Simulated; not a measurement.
All numbers below come from DFT PBE, scalar-relativistic, plane waves, PAW. Settings: cutoff 420 eV, Γ-centred meshes spaced at most about 0.3 Å⁻¹, and about 0.25 Å⁻¹ or finer for metals (2π included), Gaussian smearing. No spin polarisation.

These are static total energies at zero pressure.

Compare these two cells of OsF₂, each relaxed at this level.

1.

```xyz
3
Lattice="1.6903 0.9759 4.9613 -1.6903 0.9759 4.9613 0.0000 -1.9517 4.9613" Properties=species:S:1:pos:R:3 pbc="T T T"
Os    0.0000    0.0000    0.0000
F     0.0000    0.0000   10.7902
F     0.0000    0.0000    4.0936
```

2.

```xyz
3
Lattice="3.8943 0.0000 0.0000 -1.9472 3.3726 0.0000 0.0000 0.0000 2.5707" Properties=species:S:1:pos:R:3 pbc="T T T"
Os    0.0000    0.0000    1.2854
F     0.0000    2.2484    1.2854
F     1.9472    1.1242    1.2854
```

Question: Which form is favoured at zero pressure, and by what margin per atom?

Answer: Cell 2 is lower, by 124 meV/atom. Cell 1 has the cadmium chloride type, space group R-3m (No. 166), 16.4 Å³/atom and a gap of 0.67 eV on its mesh; cell 2 has space group P6/mmm (No. 191), 11.3 Å³/atom and no gap. In cell 1, Os is surrounded by 6 F at 2.14 Å; F has 3 Os at 2.14 Å and 3 F at 2.61 Å. In cell 2, Os has 6 F at 2.25 Å and 2 Os at 2.57 Å; F has 3 F at 2.25 Å, 3 Os at 2.25 Å and 2 F at 2.57 Å. Both come from invented guesses.

No dispersion correction is applied, so the spacing and binding between layers, chains or molecules are poorly described (R-3m), and this can change margins and order among such cells. These runs have no spin–orbit coupling, which can matter for Os. Kohn–Sham gaps at this level usually fall short of measured ones. Cells relaxed within their symmetry can be saddle points.
